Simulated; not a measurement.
The calculation used DFT PBE, scalar-relativistic, plane waves, PAW. Cutoff 420 eV, Γ-centred meshes of about 0.25 Å⁻¹ or finer for metals and 0.3 Å⁻¹ for insulators (2π included), Gaussian smearing. No spin polarisation.

All energies are static (0 K, no zero-point motion).

Two relaxed structures of Sc₂GaN₃:

A.

Space group I4/mmm (No. 139). a = 3.156 Å, b = 3.156 Å, c = 13.272 Å, α = 90.00°, β = 90.00°, γ = 90.00°
```csv
atom,site,symmetry,x,y,z
Sc,4e,4mm,0.5000,0.5000,0.1631
Ga,2a,4/mmm,0.0000,0.0000,0.0000
N,4e,4mm,0.0000,0.0000,0.1641
N,2b,4/mmm,0.5000,0.5000,0.0000
```

B.

Space group Immm (No. 71). a = 3.139 Å, b = 4.509 Å, c = 9.309 Å, α = 90.00°, β = 90.00°, γ = 90.00°
```tsv
atom	site	symmetry	x	y	z
Sc	4i	mm2	0.0000	0.0000	0.6656
Ga	2a	mmm	0.0000	0.0000	0.0000
N	2d	mmm	0.0000	0.5000	0.0000
N	4j	mm2	0.0000	0.5000	0.6625
```

Question: Which arrangement of the elements on these sites is preferred, and by what margin?

Answer: They are level within the accuracy (2 meV/atom apart, with A the lower in these runs). The two share one framework of sites and differ in which element sits where. A has Sc and Ga ordered on rock salt sites, space group I4/mmm (No. 139), 11.0 Å³/atom and a gap of 0.48 eV on its mesh; B has Sc and Ga ordered on rock salt sites, space group Immm (No. 71), 11.0 Å³/atom and a gap of 0.89 eV. Counting N atoms around Ga and Sc (those within 1.25 times the shortest such distance or 1.15 times the sum of covalent radii, 1.27 where that leaves under three), A and B both have Sc 6, Ga 6. In A, Sc has 6 N at 2.16–2.29 Å and 4 Ga at 3.11 Å; around Ga lie 6 N at 2.18–2.23 Å and 8 Sc at 3.11 Å; N on a site of symmetry 4mm is surrounded by 1 Ga at 2.18 Å and 5 Sc at 2.23–2.29 Å; 1 more site not described. In B, Sc has 6 N at 2.20–2.25 Å, 7 Sc at 3.08–3.16 Å and 5 Ga at 3.11–3.15 Å; around Ga lie 6 N at 2.18–2.25 Å, 10 Sc at 3.11–3.15 Å and 2 Ga at 3.14 Å; N on a site of symmetry mmm has 4 Sc at 2.20 Å and 2 Ga at 2.25 Å; 1 more site not described. Both come from trial cells of a structure search, whose lowest cell (Cmc2_1, 12.9 Å³/atom) lies 25 meV/atom below the lower of the two.

Kohn–Sham gaps at this level usually fall short of measured ones. With atoms moved at random, A came back. B had no clear such test and can be a saddle point.

Time and hardware: 3 of the runs behind this (PBE cell relaxation; inputs of 6 to 12 atoms) took 2.1 to 17 min of wall time each, on one thread of Arm Neoverse V1. Launch command: `dft run input.yaml --threads 1 --pin off --max-ram 2560MiB --backend cpu --events-out ev --progress --plain --runs-dir out`. The hosts were shared, and the program was a development build.
